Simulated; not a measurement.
Elements on the sites of an ideal hcp lattice, at a guessed lattice constant:

```yaml
crystal:
  lattice:
    - [4.45904, -2.57443, -4.75631]
    - [4.45904, -2.57443, 4.75631]
    - [-1.48635, -7.72329, 0.00000]
  atoms:
    - { symbol: Ti, position: [0.94167, 0.19167, 0.40000] }
    - { symbol: Ti, position: [0.64167, 0.89167, 0.60000] }
    - { symbol: Ti, position: [0.74167, 0.99167, 0.20000] }
    - { symbol: Ti, position: [0.05833, 0.80833, 0.60000] }
    - { symbol: Ti, position: [0.85833, 0.60833, 0.40000] }
    - { symbol: Ti, position: [0.55833, 0.30833, 0.60000] }
    - { symbol: Ti, position: [0.35833, 0.10833, 0.40000] }
    - { symbol: Ti, position: [0.15833, 0.90833, 0.20000] }
    - { symbol: Ti, position: [0.65833, 0.40833, 0.20000] }
    - { symbol: Ti, position: [0.25833, 0.00833, 0.80000] }
    - { symbol: Ga, position: [0.14167, 0.39167, 0.60000] }
    - { symbol: Ga, position: [0.44167, 0.69167, 0.40000] }
    - { symbol: Ga, position: [0.24167, 0.49167, 0.20000] }
    - { symbol: Ga, position: [0.04167, 0.29167, 0.00000] }
    - { symbol: Ga, position: [0.84167, 0.09167, 0.80000] }
    - { symbol: Ga, position: [0.54167, 0.79167, 0.00000] }
    - { symbol: Ga, position: [0.34167, 0.59167, 0.80000] }
    - { symbol: Ga, position: [0.95833, 0.70833, 0.00000] }
    - { symbol: Ga, position: [0.75833, 0.50833, 0.80000] }
    - { symbol: Ga, position: [0.45833, 0.20833, 0.00000] }
```

Cell and atoms were relaxed without symmetry on coarser meshes and computed once more. The calculation used DFT PBE, scalar-relativistic, plane waves, PAW.

Plane waves to 420 eV, a k mesh through Γ of 5×6×5 on the computed 20-atom cell and Gaussian smearing (0.10 eV); no spin polarisation.

The relaxation ran on 2×2×2 (shifted) and then 4×4×3 k points with a smearing of 0.1 eV, from sites shaken by 0.02 Å.

Question: What does the relaxation give?

Answer: A volume of 16.40 Å³/atom and no gap on the mesh. It lies 0.31 eV/atom below the elements' standard states (static lattices, no corrections for gases). The atoms leave their sites by 0.38 Å (root mean square) and 0.50 Å at most, and the cell stretches by up to 34.7 % at fixed volume, so the lattice hasn't survived.

```yaml
crystal:
  lattice:
    - [4.78395, -3.95404, -4.10994]
    - [4.69489, -4.03230, 4.07736]
    - [0.29628, -8.70502, 0.08283]
  atoms:
    - { symbol: Ti, position: [0.95325, 0.20952, 0.36192] }
    - { symbol: Ti, position: [0.66944, 0.92907, 0.54074] }
    - { symbol: Ti, position: [0.78609, 0.03554, 0.14845] }
    - { symbol: Ti, position: [0.00755, 0.76408, 0.67074] }
    - { symbol: Ti, position: [0.84620, 0.57798, 0.43038] }
    - { symbol: Ti, position: [0.51786, 0.25875, 0.67038] }
    - { symbol: Ti, position: [0.31519, 0.08641, 0.44444] }
    - { symbol: Ti, position: [0.15407, 0.87667, 0.24424] }
    - { symbol: Ti, position: [0.63298, 0.40037, 0.23427] }
    - { symbol: Ti, position: [0.20323, 0.95639, 0.85998] }
    - { symbol: Ga, position: [0.19344, 0.42480, 0.54259] }
    - { symbol: Ga, position: [0.48184, 0.72406, 0.36618] }
    - { symbol: Ga, position: [0.26505, 0.52468, 0.15991] }
    - { symbol: Ga, position: [0.08319, 0.30972, 0.95017] }
    - { symbol: Ga, position: [0.89229, 0.13722, 0.73151] }
    - { symbol: Ga, position: [0.56437, 0.82537, 0.94364] }
    - { symbol: Ga, position: [0.37229, 0.63186, 0.74648] }
    - { symbol: Ga, position: [0.91650, 0.67497, 0.05541] }
    - { symbol: Ga, position: [0.72576, 0.47208, 0.83834] }
    - { symbol: Ga, position: [0.41985, 0.17954, 0.06135] }
```

Cost: 2 runs of about 9.9 core-minutes in all (earlier runs that led there not counted), on AMD EPYC 9R45 (Zen 5) (shared hosts).